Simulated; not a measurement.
Method: DFT PBE, scalar-relativistic, plane waves, PAW. Settings: cutoff 420 eV, Γ-centred meshes spaced at most about 0.3 Å⁻¹, and about 0.25 Å⁻¹ or finer for metals (2π included), Gaussian smearing. No spin polarisation.

Each guess is relaxed in cell and atoms at zero pressure, on a coarse mesh first where it starts far from rest and then on a converged one. The steps can't lower the symmetry of the start, but it can rise. Energies are static (0 K, no zero-point motion).

Two unrelaxed guesses for Li2B:

Guess 1.

```yaml
crystal:
  lattice:
    - [3.57417, 0.00000, 0.00000]
    - [0.00000, 3.57417, 0.00000]
    - [0.00000, 0.00000, 2.69479]
  atoms:
    - { symbol: Li, position: [0.50000, 0.00000, 0.00000] }
    - { symbol: Li, position: [0.00000, 0.50000, 0.00000] }
    - { symbol: B, position: [0.00000, 0.00000, 0.50000] }
```

Guess 2.

```yaml
crystal:
  lattice:
    - [3.09286, 0.00000, 0.00000]
    - [-1.54643, 2.67850, 0.00000]
    - [0.00000, 0.00000, 3.34786]
  atoms:
    - { symbol: Li, position: [0.33333, 0.66667, 0.50000] }
    - { symbol: Li, position: [0.66667, 0.33333, 0.50000] }
    - { symbol: B, position: [0.00000, 0.00000, 0.00000] }
```

Question: Which guess leads to the lower structure, and by how much?

Answer: Guess 2 ends lower, by 90 meV/atom. Guess 1: P4/mmm at 11.5 Å³/atom → P4/mmm at 11.9 Å³/atom; Guess 2: P6/mmm at 9.2 Å³/atom → P6/mmm at 8.9 Å³/atom. Counting B atoms around Li (those within 1.25 times the shortest such distance or 1.15 times the sum of covalent radii), the end of guess 1 has Li 4 and the end of guess 2 has Li 6. End of guess 1. Conventional cell: a = 4.093 Å, c = 2.128 Å. Li has 2 Li at 2.13 Å and 4 B at 2.31 Å; B is surrounded by 2 B at 2.13 Å and 8 Li at 2.31 Å. End of guess 2. Conventional cell: a = 3.870 Å, c = 2.054 Å. Li has 2 Li at 2.05 Å, 3 Li at 2.23 Å and 6 B at 2.46 Å; around B lie 2 B at 2.05 Å and 12 Li at 2.46 Å.

Ends held by symmetry can be saddle points. Neither end is the lowest form computed: that has space group I4/mcm (No. 140) and lies 0.32 eV/atom below the better end. Even the lowest of the cells shown lies +0.36 eV/atom against the elements. Some structure types and database cells were kept out of the candidates from the start, so a known form may be missing.
